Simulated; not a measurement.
**Kick test of a cell of Rb2PbO2**

The structure comes from a generated guess, relaxed at this level; another structure or a mixture of phases may lie lower.

Level of theory: DFT PBE, scalar-relativistic, plane waves, PAW. Plane waves to 420 eV, a k mesh through Γ of 6×6×2 on the computed 10-atom cell and Gaussian smearing (0.02 eV); no spin polarisation.

The cell below (10 atoms, space group P6_3mc (No. 186)) is relaxed within its symmetry.

```
Rb Pb O
1.0
     4.44432    0.00000    0.00000
    -2.22216    3.84890    0.00000
     0.00000    0.00000   16.08090
Rb Pb O
4 2 4
Direct
  0.33333 0.66667 0.19070
  0.66667 0.33333 0.69070
  0.33333 0.66667 0.87065
  0.66667 0.33333 0.37065
  0.00000 0.00000 0.51478
  0.00000 0.00000 0.01478
  0.33333 0.66667 0.46134
  0.66667 0.33333 0.96134
  0.00000 0.00000 0.14686
  0.00000 0.00000 0.64686
```

For the test it was strained at random (σ = 1.5 % a component), the atoms were moved at random (σ = 0.05 Å), and all was relaxed again on a coarse 3×3×1 mesh (in the run’s order of axes) with 0.10 eV smearing, with no symmetry imposed.

These runs have no spin–orbit coupling, which can matter for Pb.

Task: What happens?

Result: It doesn't return. The energy falls by 136 meV/atom on that mesh, the volume changes by 2.4 %, and the end has space group Cmcm (No. 63) at a loose tolerance. Relaxed again on a 6×6×2 mesh with 0.02 eV smearing, the new structure lies 139 meV/atom below the first (mesh in the axes of the run's cell; the cell below is made exact in the group named). Space group Cmcm (No. 63), orthorhombic, a = 5.978 Å, b = 6.877 Å, c = 13.741 Å. Around Rb lie 2 O at 2.76–2.84 Å, 2 O at 3.14 Å, 3 Rb at 3.74–3.76 Å and 3 Pb at 3.76–3.82 Å; Pb has 2 O at 2.12 Å and 6 Rb at 3.76–3.82 Å; O has 1 Pb at 2.12 Å, 2 Rb at 2.76–2.84 Å and 2 Rb at 3.14 Å.

Space group Cmcm (No. 63). a = 5.978 Å, b = 6.877 Å, c = 13.741 Å, α = 90.00°, β = 90.00°, γ = 90.00°
```
atom  site  symmetry       x       y       z
  Rb    8f       m.. 0.5000  0.2210  0.4194
  Pb    4c       m2m  0.5000  0.3500  0.7500
   O    8f       m.. 0.5000  0.1709  0.6248
```

Wall times with 10 atoms in the input, where recorded: PBE single point, 4.2 s; PBE cell relaxation (3 runs), 44 s to 3.4 min each. They ran on one thread of Arm Neoverse V2. Launch command: `dft run input.yaml --threads 1 --pin off --max-ram 2560MiB --backend cpu --events-out ev --progress --plain --runs-dir out`. The times give a sense of scale, and aren't a controlled comparison. The hosts were shared, and the program was a development build.
